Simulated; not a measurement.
An ordered 6-atom cell of In₂GaAs₃ on the zincblende lattice (I-4m2), relaxed with r2SCAN. The symmetry is I-4m2 (No. 119, tetragonal); a = 4.207 Å, c = 17.975 Å in the conventional setting, 26.51 Å³ an atom. Around Ga lie 4 As at 2.50 Å; around As lie 2 Ga at 2.50 Å and 2 In at 2.63 Å; around In lie 4 As at 2.62–2.63 Å; around As lie 4 In at 2.62 Å.

3 runs of the program on this cell differ in the functional (and in the settings that go with it). Levels are in eV from each run's valence top; v1 is the last filled band, c1 the first empty one.

Run A, mean stress +0.1 GPa (compression positive):

| point | v2 | v1 | c1 | c2 |
| --- | --- | --- | --- | --- |
| Γ | 0.00 | 0.00 | 0.51 | 2.29 |
| X | -2.61 | -2.59 | 2.08 | 2.52 |
| P | -2.72 | -2.70 | 2.53 | 2.57 |

Run B, mean stress 0.0 GPa (compression positive):

| point | v2 | v1 | c1 | c2 |
| --- | --- | --- | --- | --- |
| Γ | 0.00 | 0.00 | 0.20 | 1.97 |
| X | -2.47 | -2.45 | 1.80 | 2.16 |
| P | -2.59 | -2.54 | 2.23 | 2.28 |

Run C, mean stress +2.2 GPa (compression positive):

| point | v2 | v1 | c1 | c2 |
| --- | --- | --- | --- | --- |
| Γ | -0.13 | 0.00 | 0.00 | 1.70 |
| X | -2.39 | -2.37 | 1.52 | 1.88 |
| P | -2.51 | -2.47 | 1.95 | 1.98 |

Problem. Match the runs to PBE, r2SCAN, HSE06.

Solution. A is HSE06, B is r2SCAN, C is PBE. In order of the gap: PBE 0, r2SCAN 0.20, HSE06 0.51 eV.

(Calculated; spin-unpolarised; the phase may be known or hypothetical.)

Spin-orbit coupling is left out, which matters wherever the heavy atoms make up the band edges.

The program warns that its thresholds are loose for a hybrid's stress.

Wall time of the runs with 6 atoms in the input: PBE band structure, 20 s; r2SCAN single point, 21 s; PBE relaxation, 48 s; r2SCAN relaxation, 1.7 min; HSE06 single point, 13 min. They ran on 4 threads of Intel Xeon Platinum 8259CL (Skylake/Cascade Lake). The times give a sense of scale, and aren't a controlled comparison. The hosts were shared, so the times are rough. The program was a development build.
